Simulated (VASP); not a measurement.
Crystal: RhO2.

```xyz
3
Lattice="0.0000 2.3968 2.3968 2.3968 0.0000 2.3968 2.3968 2.3968 0.0000" Properties=species:S:1:pos:R:3 pbc="T T T"
Rh    0.0000    0.0000    0.0000
O     1.1984    1.1984    1.1984
O     3.5951    3.5951    3.5951
```

The cell comes from a database or a generator and needn't be the stable form of this composition.

```yaml
Program: VASP 6.6.1
Task: relaxation of cell and atoms
Functional: PBE
Potentials_or_basis: VASP PAW PBE potentials, release 54 (Rh_pv, O)
Cutoff: 900 eV
k_mesh: 10 × 10 × 10
Occupations: fermi-dirac, width 0.05 eV
Spin: no spin polarisation
```

At the start: pressure 21.7 GPa; volume 9.18 Å³/atom.

Q: Where does the relaxation end?

A: Over 4 steps the energy falls by 43.8 meV/atom and the volume is 9.87 Å³/atom (+7.6 %); space group Fm-3m (No. 225, to 0.05 Å).

The path:
| step | energy change (eV) | largest force (eV/Å) | pressure (GPa) | volume (Å³) |
| --- | --- | --- | --- | --- |
| 1 | 0.0000 | 0.0000 | 21.67 | 27.54 |
| 2 | 0.0880 | 0.0000 | -20.09 | 32.79 |
| 3 | -0.1314 | 0.0000 | -0.46 | 29.67 |
| 4 | -0.1315 | 0.0000 | -0.09 | 29.62 |

Final structure:
```
CELL_PARAMETERS angstrom
0.00000 2.45571 2.45571
2.45571 0.00000 2.45571
2.45571 2.45571 0.00000
ATOMIC_POSITIONS crystal
Rh 0.00000 0.00000 0.00000
O 0.25000 0.25000 0.25000
O 0.75000 0.75000 0.75000
```

Caveat: an odd number of electrons without spin polarisation forces a metal; a magnetic or distorted state may lie lower.

Cost: the PBE cell relaxation behind this (3 atoms in its input) took 1.9 min of wall time on one MPI rank of AMD EPYC 9R45 (Zen 5). Launch command: `mpirun -np 1 vasp_std > vasp.out`. The host was shared with other jobs, which can slow a run.
